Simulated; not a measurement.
**5 guesses for Be2TeSe2 and where they end**

All numbers below come from DFT PBE, scalar-relativistic, plane waves, PAW. Settings: cutoff 420 eV, Γ-centred meshes spaced at most about 0.3 Å⁻¹, and about 0.25 Å⁻¹ or finer for metals (2π included), Gaussian smearing. No spin polarisation in the final relaxations.

Each guess was relaxed in cell and atoms at zero pressure, within the symmetry of its start. These are static total energies at zero pressure. Coordination counts Se or Te atoms around Be (for each partner element, those within 1.25 times its shortest distance or 1.15 times the sum of covalent radii, where it is the nearest in units of that sum or under 1.3).

```csv
guess,made from,start group,V start (Å³/atom),end group,V end (Å³/atom),coordination at the end,gap on mesh (eV),E over the lowest end (meV/atom)
1,random cell,P6/mmm,20.9,P6/mmm,30.0,Be 3,0,1160
2,random cell,P6/mmm,25.0,?,?,?,?,?
3,Ta2VC2 type,R-3m,17.4,R-3m,32.7,Be 3,0,131
4,YFe2Ge2 type,I4/mmm,20.8,I4/mmm,28.2,Be 4,0,11
5,Gd2SO2 type,P-3m1,18.7,P-3m1,26.7,Be 4,0,0
```

Guess 2 as it starts:

```cif
data_structure
_symmetry_space_group_name_H-M 'P6/mmm'
_symmetry_Int_Tables_number 191
_cell_length_a 4.1425
_cell_length_b 4.1425
_cell_length_c 8.4054
_cell_angle_alpha 90.000
_cell_angle_beta 90.000
_cell_angle_gamma 120.000
_cell_volume 124.92
loop_
_atom_site_label
_atom_site_type_symbol
_atom_site_symmetry_multiplicity
_atom_site_Wyckoff_symbol
_atom_site_fract_x
_atom_site_fract_y
_atom_site_fract_z
_atom_site_occupancy
Be1 Be 2 e 0.00000 0.00000 0.90299 1
Te1 Te 1 b 0.00000 0.00000 0.50000 1
Se1 Se 2 e 0.00000 0.00000 0.26305 1
```

Problem. Predict the end of this guess and its energy over the lowest end.

Solution. It ends in space group P6/mmm (No. 191), with a = 3.825 Å, c = 11.275 Å, 28.6 Å³/atom and no gap. It lies 1.07 eV/atom over the lowest end, above guess 3 and below guess 1. Counting Se or Te atoms around Be, this end has Be 1 and the lowest (guess 5) has Be 4.

```cif
data_structure
_symmetry_space_group_name_H-M 'P6/mmm'
_symmetry_Int_Tables_number 191
_cell_length_a 3.8255
_cell_length_b 3.8255
_cell_length_c 11.2745
_cell_angle_alpha 90.000
_cell_angle_beta 90.000
_cell_angle_gamma 120.000
_cell_volume 142.89
loop_
_atom_site_label
_atom_site_type_symbol
_atom_site_symmetry_multiplicity
_atom_site_Wyckoff_symbol
_atom_site_fract_x
_atom_site_fract_y
_atom_site_fract_z
_atom_site_occupancy
Be1 Be 2 e 0.00000 0.00000 0.90889 1
Te1 Te 1 b 0.00000 0.00000 0.50000 1
Se1 Se 2 e 0.00000 0.00000 0.26867 1
```

The zero of energy is the elements' standard structures at the same level; no fitted shifts are applied.

Problem. Is the lowest end bound against the elements?

Solution. Yes: its formation energy is −0.41 eV/atom. Whether it is stable depends on the other phases of the system, which aren't compared here.

The k mesh leaves some 4 meV/atom of noise in the energy of each metallic cell. Weakly bound directions are ill-defined at this level, which has no dispersion term (P-3m1, I4/mmm, R-3m, P6/mmm at 28.6 Å³/atom, P6/mmm at 30.0 Å³/atom), and this can change margins and order among such cells. These runs have no spin–orbit coupling, which can matter for Te. The reference forms of Se and Te are held partly by dispersion forces, which this level lacks. Cells relaxed within their symmetry can be saddle points. A lower structure may well exist outside this small set. Some candidate types were left out of the draw beforehand, so a known form may be missing.

Time and hardware: 5 of the runs behind this (PBE cell relaxation; inputs of 5 atoms) needed 33 s to 4.8 min of wall time each (median 72 s), on one thread of Intel Xeon 6975P-C (Granite Rapids). Launch command: `dft run input.yaml --threads 1 --pin off --max-ram 2560MiB --backend cpu --events-out ev --progress --plain --runs-dir out`. The hosts were shared, so the times are rough. The program was a development build.
